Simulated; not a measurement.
PtRh:

```
Rh Pt
1.0
     0.00000    2.58333    2.58333
     2.58333    0.00000    2.58333
     2.58333    2.58333    0.00000
Rh Pt
1 1
Direct
  0.50000 0.50000 0.50000
  0.00000 0.00000 0.00000
```

The cell was built by a generator and needn't be a form met in nature.

```yaml
Program: an electronic-structure code
Task: relaxation of cell and atoms
Functional: PBE0
Potentials_or_basis: built-in PAW
Cutoff: "420 eV (not typed: the program's choice for these potentials)"
k_mesh: 5 × 5 × 5
Occupations: fermi-dirac, width 0.05 eV
Spin: no spin polarisation
```

At the start: volume 17.24 Å³/atom.

Q: How do energy, volume and symmetry change on relaxing?

A: It ends after 5 steps and the volume is 16.68 Å³/atom (-3.2 %); space group Fm-3m (No. 225, to 0.05 Å).

Step by step:
```csv
step,energy change (eV),largest force (eV/Å),volume (Å³)
1,0.0000,0.0000,34.48
2,-0.0037,0.0000,32.37
3,-0.0228,0.0000,33.43
4,-0.0229,0.0000,33.36
5,-0.0222,0.0000,33.36
```

Final structure:
```xyz
2
Lattice="0.0000 2.5551 2.5551 2.5551 0.0000 2.5551 2.5551 2.5551 0.0000" Properties=species:S:1:pos:R:3 pbc="T T T"
Rh    2.5551    2.5551    2.5551
Pt    0.0000    0.0000    0.0000
```

Caveat: the k mesh is coarse (spacing up to 0.42 Å⁻¹), so the values aren't converged, least of all with exact exchange; the plane-wave basis is chosen anew once the cell has moved, so the energies of steps on either side of that aren't comparable; the PAW data sets come from PBE, with cores solved anew for the run's functional, which leaves a small shift of forces and pressure.

The PBE0 cell relaxation behind this (2 atoms in its input) took 1.9 min of wall time on one NVIDIA H100 GPU, with 2 threads of AMD EPYC 7R13 (Zen 3). The host was shared, so the time is rough. The program was a development build.
